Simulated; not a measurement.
Below is a relaxed structure of Mg2ZnO3. The cell was found from a structure generator's guess, not taken from experiment.

Level of theory: DFT PBE, scalar-relativistic, plane waves, PAW. Cutoff 420 eV, Γ-centred mesh, Gaussian smearing, no spin polarisation.

```
CELL_PARAMETERS angstrom
3.26636 0.00000 0.00000
-1.63318 2.82875 0.00000
0.00000 0.00000 7.96237
ATOMIC_POSITIONS crystal
Mg 0.66667 0.33333 0.33479
Mg 0.33333 0.66667 0.66877
Zn 0.00000 0.00000 0.99748
O 0.66667 0.33333 0.08444
O 0.33333 0.66667 0.41765
O 0.00000 0.00000 0.74688
```

The zero of energy is the elements' standard structures at the same level (O₂ as a molecule); no fitted shifts are applied.

Question: What space group does it have?

Answer: P3m1 (No. 156), with Mg and Zn ordered on zinc blende sites. Conventional cell: a = 3.266 Å, c = 7.962 Å. Mg on its first site is surrounded by 4 O at 1.99–2.00 Å; around Mg on its second site lie 4 O at 1.99–2.00 Å; around Zn lie 4 O at 2.00–2.01 Å; O on its first site is surrounded by 1 Mg at 1.99 Å and 3 Zn at 2.01 Å; 2 more sites not described.

Question: What is its formation energy per atom?

Answer: −2.202 eV/atom.

Question: Is it a metal?

Answer: No, the gap on the 12×12×4 mesh is 1.91 eV.

The last run used a 12×12×4 mesh (in the run's order of axes) for its 6-atom cell and Gaussian smearing of 0.02 eV. Kohn–Sham gaps at this level usually fall short of measured ones. A structure relaxed within its symmetry needn't be a true minimum. Another cell of Mg2ZnO3 relaxed alike, in I4/mmm, lies 15 meV/atom lower, so this cell isn't the stable form at this level.

Wall times with 6 atoms in the input, where recorded: PBE single point, 1.3 s; PBE cell relaxation (2 runs), 18 to 47 s each. They ran on one thread of Intel Xeon 6975P-C (Granite Rapids). Launch command: `dft run input.yaml --threads 1 --pin off --max-ram 2560MiB --backend cpu --events-out ev --progress --plain --runs-dir out`. The times give a sense of scale, and aren't a controlled comparison. The hosts were shared with other jobs. The program was a development build.
